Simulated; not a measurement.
This guess for SiCl₂ is about to be relaxed.

Space group P6/mmm (No. 191). a = 4.413 Å, b = 4.413 Å, c = 4.912 Å, α = 90.00°, β = 90.00°, γ = 120.00°
| atom | site | symmetry | x | y | z |
| --- | --- | --- | --- | --- | --- |
| Si | 1a | 6/mmm | 0.0000 | 0.0000 | 0.0000 |
| Cl | 2c | -6m2 | 0.3333 | 0.6667 | 0.0000 |

These are results of DFT PBE, scalar-relativistic, plane waves, PAW, not measurements. Cutoff 420 eV, Gaussian smearing, Γ-centred meshes. Cell and atoms relax first on a coarse mesh and then on a converged one. In between, the cell is made exact in the group found at 0.06 Å. The steps can't lower the symmetry of their start. No spin polarisation.

A guess keeps its type if space group and coordination stay and the shape of the cell changes little (axis ratios within about 15 %, angles within 6°); the volume may change.

Problem. Does this structure survive the relaxation?

Solution. It keeps its type. The symmetry stays P6/mmm (No. 191). The volume per atom grows by 53.3 %, from 27.6 to 42.3 Å³. The shortest distance goes from 2.55 Å (Si–Cl and Cl–Cl) to 2.83 Å (Si–Cl and Cl–Cl). The ratio c/a of the conventional cell changes by a factor of 1.12. Counting neighbours within 15 % of an atom's shortest distance, the start has Cl 6, Si 6 and the end Cl 6, Si 6.

Energies over the elements count from the elements' standard structures at the same level (Cl₂ as a molecule), with no fitted energy shifts.

Problem. At what energy does it end?

Solution. +0.203 eV/atom. It can't be a ground state, since the elements alone are lower.

The last run used a 12×12×6 mesh (in the run's order of axes) for its 3-atom cell and Gaussian smearing of 0.01 eV. Weakly bound directions are ill-defined at this level, which has no dispersion term. A structure relaxed within its symmetry needn't be a true minimum. Another cell of SiCl2 relaxed alike, in Pn-3m, lies 0.65 eV/atom lower, so this cell isn't the stable form at this level.

Wall times, where recorded: PBE single point (3 atoms), 3.1 s; PBE cell relaxation (4 runs, 3 to 6 atoms), 32 s to 2.2 min each. They ran on one thread of Intel Xeon at 2.5 GHz (Skylake/Cascade Lake). Launch command: `dft run input.yaml --threads 1 --pin off --max-ram 2560MiB --backend cpu --events-out ev --progress --plain --runs-dir out`. The times give a sense of scale, and aren't a controlled comparison. The hosts were shared, so the times are rough. The program was a development build.
